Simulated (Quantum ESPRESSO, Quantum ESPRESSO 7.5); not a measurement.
# CaO, rock salt type, strained in the (001) plane: a series in biaxial strain in the plane

What law, if any, do the results for CaO, rock salt type, strained in the (001) plane follow against biaxial strain in the plane?

Method: plane-wave DFT, PBE, GBRV ultrasoft pseudopotentials, in Quantum ESPRESSO 7.5.

Most raw output is cut from this account.

**1. The structure**

The structure is cubic, space group Fm-3m (No. 225). Conventional cell: a = 4.840 Å, b = 4.840 Å, c = 4.840 Å, α = 90.00°, β = 90.00°, γ = 90.00°. Nearest to Ca lie 6 O at 2.42 Å. O has 6 Ca at 2.42 Å nearest. Farther neighbours and most contacts between anions are not listed.

Structure file:

```cif
data_structure
_symmetry_space_group_name_H-M 'P 1'
_symmetry_Int_Tables_number 1
_cell_length_a 3.4224
_cell_length_b 3.4224
_cell_length_c 4.8400
_cell_angle_alpha 90.000
_cell_angle_beta 90.000
_cell_angle_gamma 90.000
_cell_volume 56.69
loop_
_atom_site_label
_atom_site_type_symbol
_atom_site_fract_x
_atom_site_fract_y
_atom_site_fract_z
_atom_site_occupancy
Ca1 Ca 0.00000 0.00000 0.00000 1
O2 O 0.50000 0.50000 0.00000 1
Ca3 Ca 0.50000 0.50000 0.50000 1
O4 O 0.00000 0.00000 0.50000 1
```

Set-up: The cubic cell is relaxed first; each member is held at its strain in the plane while the axis along [001] relaxes. pwcond (ikind = 0) gives the complex bands along [001] at three points across. Fixed occupations.

Members -2, -1, 0, 1 and 2 took the same steps and show in the table alone.

**2. Variable-cell relaxation of the reference**

The bulk crystal is relaxed in cell and atoms; the members are built on its lattice constants.

ref.vc.in

```
&control
  prefix = 'ref.vc'
  outdir = './out'
  pseudo_dir = './pseudo'
  nstep = 40
  forc_conv_thr = 0.001
  calculation = 'vc-relax'
/
&system
  ibrav = 0
  nat = 4
  ntyp = 2
  ecutwfc = 50
  ecutrho = 250
  occupations = 'fixed'
/
&electrons
  conv_thr = 1e-10
  mixing_beta = 0.6
  electron_maxstep = 120
/
&ions
/
&cell
  press_conv_thr = 0.2
/
ATOMIC_SPECIES
  Ca  40.0780  ca_pbe_v1.uspp.F.UPF
  O   15.9990  o_pbe_v1.2.uspp.F.UPF
CELL_PARAMETERS angstrom
  3.42239682094289 0.00000000000000 0.00000000000000
  0.00000000000000 3.42239682094289 0.00000000000000
  0.00000000000000 0.00000000000000 4.84000000000000
ATOMIC_POSITIONS crystal
  Ca  0.000000000000 0.000000000000 0.000000000000
  O   0.500000000000 0.500000000000 0.000000000000
  Ca  0.500000000000 0.500000000000 0.500000000000
  O   0.000000000000 0.000000000000 0.500000000000
K_POINTS automatic
  8 8 6 0 0 0
```

On the command line:

```sh
> OMP_NUM_THREADS=1 mpirun -n 4 pw.x -nk 4 -in ref.vc.in > ref.vc.out
```

Wall time 39 s (4 MPI ranks of Intel Xeon Platinum 8375C at 2.90GHz (Ice Lake), shared host); peak memory 0.38 GiB.

The steps of the relaxation:

```
step  energy less that of the first step (eV)  largest force (eV/Å)  volume (Å³)
   1                                   0.0000                0.0000        56.69
   2                                  -0.0006                0.0000        56.50
   3                                  -0.0008                0.0000        56.33
   4                                  -0.0004                0.0000        56.33
```

```
conventional cell, symmetrised  before  after  change
                         a (Å)   4.840  4.830  -0.2 %
                         b (Å)   4.840  4.830  -0.2 %
                         c (Å)   4.840  4.830  -0.2 %
              volume (Å³/atom)   14.17  14.08  -0.6 %
```

Final coordinates:

```xyz
4
Lattice="3.4151 0.0000 0.0000 0.0000 3.4151 0.0000 0.0000 0.0000 4.8296" Properties=species:S:1:pos:R:3 pbc="T T T"
Ca    0.0000    0.0000    0.0000
O     1.7075    1.7075    0.0000
Ca    1.7075    1.7075    2.4148
O     0.0000    0.0000    2.4148
```

 The last row is no step: it is a fresh SCF in the final cell with a new plane-wave basis, +0 meV from the row before.

Numbers from this step:

| Quantity | Value |
| --- | --- |
| free energy | -2925.6072 eV |
| valence top, on the run's zero | 7.621 eV |

**3. Variable-cell relaxation, -4 %**

What the set-up leaves free in this member is relaxed.

m0.relax.in, as its differences from the input of step 2:

```diff
@@ -1,3 +1,3 @@
 &control
-  prefix = 'ref.vc'
+  prefix = 'm0.relax'
   outdir = './out'
@@ -24,3 +24,4 @@
 &cell
-  press_conv_thr = 0.2
+  cell_dofree = 'z'
+  press_conv_thr = 0.3
 /
@@ -30,5 +31,5 @@
 CELL_PARAMETERS angstrom
-  3.42239682094289 0.00000000000000 0.00000000000000
-  0.00000000000000 3.42239682094289 0.00000000000000
-  0.00000000000000 0.00000000000000 4.84000000000000
+  3.27848195040000 0.00000000000000 0.00000000000000
+  0.00000000000000 3.27848195040000 0.00000000000000
+  0.00000000000000 0.00000000000000 4.82964651000000
 ATOMIC_POSITIONS crystal
```

On the command line:

```sh
> OMP_NUM_THREADS=1 mpirun -n 4 pw.x -nk 4 -in m0.relax.in > m0.relax.out
```

Elapsed: 58 s, on 4 MPI ranks; peak memory 0.37 GiB.

Step by step:

```
step  energy less that of the first step (eV)  largest force (eV/Å)  volume (Å³)
   1                                   0.0000                0.0000        51.91
   2                                  -0.0112                0.0000        52.35
   3                                  -0.0190                0.0000        53.02
   4                                  -0.0194                0.0000        53.20
   5                                  -0.0194                0.0000        53.22
   6                                  -0.0208                0.0000        53.22
```

```
conventional cell, symmetrised  before  after  change
                         a (Å)   3.278  3.278  -0.0 %
                         b (Å)   3.278  3.278  -0.0 %
                         c (Å)   4.830  4.951  +2.5 %
              volume (Å³/atom)   12.98  13.30  +2.5 %
```

Final coordinates:

```cif
data_structure
_symmetry_space_group_name_H-M 'P 1'
_symmetry_Int_Tables_number 1
_cell_length_a 3.2785
_cell_length_b 3.2785
_cell_length_c 4.9513
_cell_angle_alpha 90.000
_cell_angle_beta 90.000
_cell_angle_gamma 90.000
_cell_volume 53.22
loop_
_atom_site_label
_atom_site_type_symbol
_atom_site_fract_x
_atom_site_fract_y
_atom_site_fract_z
_atom_site_occupancy
Ca1 Ca 0.00000 0.00000 0.00000 1
O2 O 0.50000 0.50000 0.00000 1
Ca3 Ca 0.50000 0.50000 0.50000 1
O4 O 0.00000 0.00000 0.50000 1
```

 The last row is no step: it is a fresh SCF in the final cell with a new plane-wave basis, -1 meV from the row before.

Read from the output:

```
free energy                    : -2925.4519 eV
valence top, on the run's zero : 8.322 eV
```

**4. Self-consistent run, -4 %**

The self-consistent run of this member.

m0.scf.in

```
&control
  prefix = 'm0.scf'
  outdir = './out'
  pseudo_dir = './pseudo'
  calculation = 'scf'
  tprnfor = .true.
/
&system
  ibrav = 0
  nat = 4
  ntyp = 2
  ecutwfc = 40
  ecutrho = 200
  occupations = 'fixed'
  nbnd = 20
/
&electrons
  conv_thr = 1e-09
  mixing_beta = 0.6
  electron_maxstep = 120
/
ATOMIC_SPECIES
  Ca  40.0780  ca_pbe_v1.uspp.F.UPF
  O   15.9990  o_pbe_v1.2.uspp.F.UPF
CELL_PARAMETERS angstrom
  3.27848195000000 0.00000000000000 0.00000000000000
  0.00000000000000 3.27848195000000 0.00000000000000
  0.00000000000000 0.00000000000000 4.95125118900000
ATOMIC_POSITIONS crystal
  Ca  0.000000000000 0.000000000000 0.000000000000
  O   0.500000000000 0.500000000000 0.000000000000
  Ca  0.500000000000 0.500000000000 0.500000000000
  O   0.000000000000 0.000000000000 0.500000000000
K_POINTS automatic
  8 8 6 0 0 0
```

On the command line:

```sh
> OMP_NUM_THREADS=1 mpirun -n 4 pw.x -nk 4 -in m0.scf.in > m0.scf.out
```

Elapsed: 6.9 s, on 4 MPI ranks; peak memory 0.31 GiB; 27 s of CPU time.

Read from the output:

* free energy: -2925.4416 eV
* conduction bottom, on the run's zero: 11.87 eV
* gap by band count: 3.546 eV

**5. Complex bands with pwcond.x, -4 %**

pwcond with ikind = 0 solves for the decaying states at each energy.

m0.cbs.in

```
&inputcond
  outdir = './out'
  prefixl = 'm0.scf'
  band_file = 'm0.cbs'
  ikind = 0
  ewind = 4.0
  epsproj = 1e-05
  nz1 = 7
  energy0 = 6.0
  denergy = -0.15
/
3
  0.00000000 0.00000000 1.00000000
  0.50000000 0.00000000 1.00000000
  0.50000000 0.50000000 1.00000000
48
```

On the command line:

```sh
> OMP_NUM_THREADS=1 mpirun -n 4 pwcond.x -in m0.cbs.in > m0.cbs.out
```

It took 45 s on 4 MPI ranks; peak memory 0.25 GiB; 3 min of CPU time.

K across = (0, 0) in the cell's reciprocal vectors; values within 0.0025 1/Å of each other count once, columns are sorted by size at each energy, a dash where no further value was kept. Table of Im kz of the slowest decaying states by energy, zero at the highest filled level of the SCF mesh:

```
energy (eV)  decay 1 (Å⁻¹)  decay 2 (Å⁻¹)  decay 3 (Å⁻¹)
      -1.05          0.374          0.873           1.25
      -0.75          0.435          0.769           1.22
      -0.45          0.478          0.585           1.18
       0.00          0.122          0.524          0.817
       0.30          0.191          0.446          0.547
       0.60          0.232          0.551          0.566
       0.90          0.259          0.581          0.606
       1.35          0.284          0.599          0.648
       1.65          0.294          0.609          0.662
       1.95          0.299          0.616          0.668
       2.25          0.301          0.622          0.668
       2.70          0.295          0.616          0.627
       3.00          0.287          0.523           0.63
       3.30          0.274          0.406           0.63
       3.60          0.228          0.257          0.616
       4.05          0.218          0.583          0.627
       4.35           0.18          0.556          0.624
       4.65           0.12          0.524           0.62
       4.95          0.488          0.614            0.9
       5.40           0.42          0.603          0.815
       5.70          0.363          0.593          0.755
       6.00          0.014          0.289          0.582
```

K across = (1/2, 0) in the cell's reciprocal vectors; values within 0.0025 1/Å of each other count once, columns are sorted by size at each energy, a dash where no further value was kept. Im kz of the slowest decaying states against energy, zero at the highest filled level of the SCF mesh:

```
energy (eV)  decay 1 (Å⁻¹)  decay 2 (Å⁻¹)  decay 3 (Å⁻¹)
      -1.05          0.212          0.562          0.574
      -0.90           0.31          0.606          0.643
      -0.60          0.397          0.654          0.735
      -0.45          0.422          0.673          0.765
      -0.30          0.442          0.688          0.788
      -0.15          0.459            0.7          0.807
       0.00          0.473           0.71          0.823
       0.15          0.485          0.718          0.836
       0.30          0.495          0.725          0.847
       0.45          0.504           0.73          0.856
       0.60          0.512          0.733          0.864
       0.90          0.524          0.738          0.875
       1.05           0.53          0.738          0.879
       1.20          0.535          0.738          0.882
       1.50          0.542          0.735          0.885
       1.65          0.545          0.732          0.886
       1.80          0.548          0.729          0.886
       1.95           0.55          0.725          0.885
       2.25          0.553          0.714          0.882
       2.40          0.554          0.708           0.88
       2.55          0.555          0.702          0.877
       2.70          0.556          0.694          0.874
       3.00          0.556          0.677          0.866
       3.15          0.556          0.667          0.862
       3.30          0.556          0.656          0.857
       3.45          0.556          0.644          0.852
       3.75          0.557          0.616          0.839
       3.90          0.561          0.597          0.833
       4.05          0.571          0.825           1.56
       4.35          0.553           0.81           1.53
       4.50          0.543          0.801           1.51
       4.65          0.532          0.792           1.49
       4.80           0.52          0.783           1.47
       5.10          0.495          0.762           1.43
       5.25           0.48          0.751           1.41
       5.40          0.464          0.739           1.39
       5.55          0.447          0.727           1.37
       5.85          0.408            0.7           1.32
       6.00          0.384          0.685           1.30
```

K across = (1/2, 1/2) in the cell's reciprocal vectors; values within 0.0025 1/Å of each other count once, columns are sorted by size at each energy, a dash where no further value was kept. Im kz of the slowest decaying states against energy, zero at the highest filled level of the SCF mesh:

```
energy (eV)  decay 1 (Å⁻¹)  decay 2 (Å⁻¹)  decay 3 (Å⁻¹)
      -1.05          0.898           2.08           2.44
      -0.75           1.01           2.06           2.43
      -0.45          0.137           1.07           2.04
       0.00          0.294           0.31           1.13
       0.30          0.346          0.369           1.16
       0.60          0.383          0.398           1.18
       0.90          0.411            1.2           1.93
       1.35           0.41          0.442           1.22
       1.65          0.399          0.456           1.23
       1.95           0.38          0.468           1.24
       2.25          0.354          0.476           1.25
       2.70          0.298          0.485           1.25
       3.00          0.245          0.488           1.25
       3.30          0.168          0.489           1.26
       3.60          0.488           1.26           1.68
       4.05          0.484           1.25           1.63
       4.35          0.479           1.25           1.60
       4.65          0.473           1.25           1.56
       4.95          0.464           1.25           1.53
       5.40          0.448           1.24           1.47
       5.70          0.435           1.23           1.43
       6.00          0.419           1.23           1.39
```

**6. Variable-cell relaxation, -3 %**

m1.relax.in

```
&control
  prefix = 'm1.relax'
  outdir = './out'
  pseudo_dir = './pseudo'
  nstep = 40
  forc_conv_thr = 0.001
  calculation = 'vc-relax'
/
&system
  ibrav = 0
  nat = 4
  ntyp = 2
  ecutwfc = 50
  ecutrho = 250
  occupations = 'fixed'
/
&electrons
  conv_thr = 1e-10
  mixing_beta = 0.6
  electron_maxstep = 120
/
&ions
/
&cell
  cell_dofree = 'z'
  press_conv_thr = 0.3
/
ATOMIC_SPECIES
  Ca  40.0780  ca_pbe_v1.uspp.F.UPF
  O   15.9990  o_pbe_v1.2.uspp.F.UPF
CELL_PARAMETERS angstrom
  3.31263280405000 0.00000000000000 0.00000000000000
  0.00000000000000 3.31263280405000 0.00000000000000
  0.00000000000000 0.00000000000000 4.82964651000000
ATOMIC_POSITIONS crystal
  Ca  0.000000000000 0.000000000000 0.000000000000
  O   0.500000000000 0.500000000000 0.000000000000
  Ca  0.500000000000 0.500000000000 0.500000000000
  O   0.000000000000 0.000000000000 0.500000000000
K_POINTS automatic
  8 8 6 0 0 0
```

On the command line:

```sh
> OMP_NUM_THREADS=1 mpirun -n 4 pw.x -nk 4 -in m1.relax.in > m1.relax.out
```

Wall time 50 s (4 MPI ranks); peak memory 0.38 GiB; 3.3 min of CPU time.

The steps of the relaxation:

```
step  energy less that of the first step (eV)  largest force (eV/Å)  volume (Å³)
   1                                   0.0000                0.0000        53.00
   2                                  -0.0062                0.0000        53.33
   3                                  -0.0106                0.0000        53.83
   4                                  -0.0108                0.0000        53.96
   5                                  -0.0108                0.0000        53.97
   6                                  -0.0119                0.0000        53.97
```

```
conventional cell, symmetrised  before  after  change
                         a (Å)   3.313  3.313  -0.0 %
                         b (Å)   3.313  3.313  -0.0 %
                         c (Å)   4.830  4.919  +1.8 %
              volume (Å³/atom)   13.25  13.49  +1.8 %
```

Final coordinates:

```xyz
4
Lattice="3.3126 0.0000 0.0000 0.0000 3.3126 0.0000 0.0000 0.0000 4.9186" Properties=species:S:1:pos:R:3 pbc="T T T"
Ca    0.0000    0.0000    0.0000
O     1.6563    1.6563    0.0000
Ca    1.6563    1.6563    2.4593
O     0.0000    0.0000    2.4593
```

 The last row is no step: it is a fresh SCF in the final cell with a new plane-wave basis, -1 meV from the row before.

Numbers from this step:

| Quantity | Value |
| --- | --- |
| free energy | -2925.5229 eV |
| valence top, on the run's zero | 8.141 eV |

**7. Ground state, -3 %**

m1.scf.in

```
&control
  prefix = 'm1.scf'
  outdir = './out'
  pseudo_dir = './pseudo'
  calculation = 'scf'
  tprnfor = .true.
/
&system
  ibrav = 0
  nat = 4
  ntyp = 2
  ecutwfc = 40
  ecutrho = 200
  occupations = 'fixed'
  nbnd = 20
/
&electrons
  conv_thr = 1e-09
  mixing_beta = 0.6
  electron_maxstep = 120
/
ATOMIC_SPECIES
  Ca  40.0780  ca_pbe_v1.uspp.F.UPF
  O   15.9990  o_pbe_v1.2.uspp.F.UPF
CELL_PARAMETERS angstrom
  3.31263280400000 0.00000000000000 0.00000000000000
  0.00000000000000 3.31263280400000 0.00000000000000
  0.00000000000000 0.00000000000000 4.91862993400000
ATOMIC_POSITIONS crystal
  Ca  0.000000000000 0.000000000000 0.000000000000
  O   0.500000000000 0.500000000000 0.000000000000
  Ca  0.500000000000 0.500000000000 0.500000000000
  O   0.000000000000 0.000000000000 0.500000000000
K_POINTS automatic
  8 8 6 0 0 0
```

On the command line:

```sh
> OMP_NUM_THREADS=1 mpirun -n 4 pw.x -nk 4 -in m1.scf.in > m1.scf.out
```

Run time: 7.4 s. Hardware: 4 MPI ranks; peak memory 0.32 GiB; 29 s of CPU time.

Numbers from this step:

```
free energy                          : -2925.5128 eV
valence top, on the run's zero       : 8.142 eV
conduction bottom, on the run's zero : 11.72 eV
gap by band count                    : 3.575 eV
```

**8. Complex band structure, -3 %**

m1.cbs.in, as its differences from the input of step 5:

```diff
@@ -2,4 +2,4 @@
   outdir = './out'
-  prefixl = 'm0.scf'
-  band_file = 'm0.cbs'
+  prefixl = 'm1.scf'
+  band_file = 'm1.cbs'
   ikind = 0
```

On the command line:

```sh
> OMP_NUM_THREADS=1 mpirun -n 4 pwcond.x -in m1.cbs.in > m1.cbs.out
```

Elapsed: 44 s, on 4 MPI ranks; peak memory 0.25 GiB.

K across = (0, 0) in the cell's reciprocal vectors; values within 0.0025 1/Å of each other count once, columns are sorted by size at each energy, a dash where no further value was kept. Table of Im kz of the slowest decaying states by energy, zero at the highest filled level of the SCF mesh:

```
energy (eV)  decay 1 (Å⁻¹)  decay 2 (Å⁻¹)  decay 3 (Å⁻¹)
      -1.05          0.346          0.853           1.25
      -0.75          0.413          0.746           1.21
      -0.45           0.46           0.55           1.18
       0.00          0.012          0.105          0.509
       0.30          0.183          0.434          0.533
       0.60          0.227          0.538          0.552
       0.90          0.256          0.568          0.593
       1.35          0.284          0.587          0.636
       1.65          0.295          0.597          0.649
       1.95          0.301          0.605          0.655
       2.25          0.303          0.611          0.655
       2.70          0.298          0.609          0.617
       3.00           0.29          0.515          0.619
       3.30          0.278          0.396          0.621
       3.60          0.212          0.261          0.604
       4.05          0.223           0.57          0.618
       4.35          0.183          0.543          0.615
       4.65           0.12          0.511          0.611
       4.95          0.473          0.605          0.839
       5.40          0.404          0.594          0.751
       5.70          0.344          0.585          0.689
       6.00          0.265          0.574          0.623
```

(Continued in part 2 of 2.)

[Logs are printed without paths, hosts, clocks, repeated set-up lines and the standing remarks that a program may print on its own settings, such as how far it seeks lower states.]

[Hosts, paths, dates, database ids (printed as entryN), source tags and the programs' standing remarks are cut or masked in the printed files.]

[Maps of the electrostatic potential energy from the unnamed code leave out the sawtooth potential of an applied field or a dipole correction, so their vacuum need not be flat; planar profiles and work functions include it.]
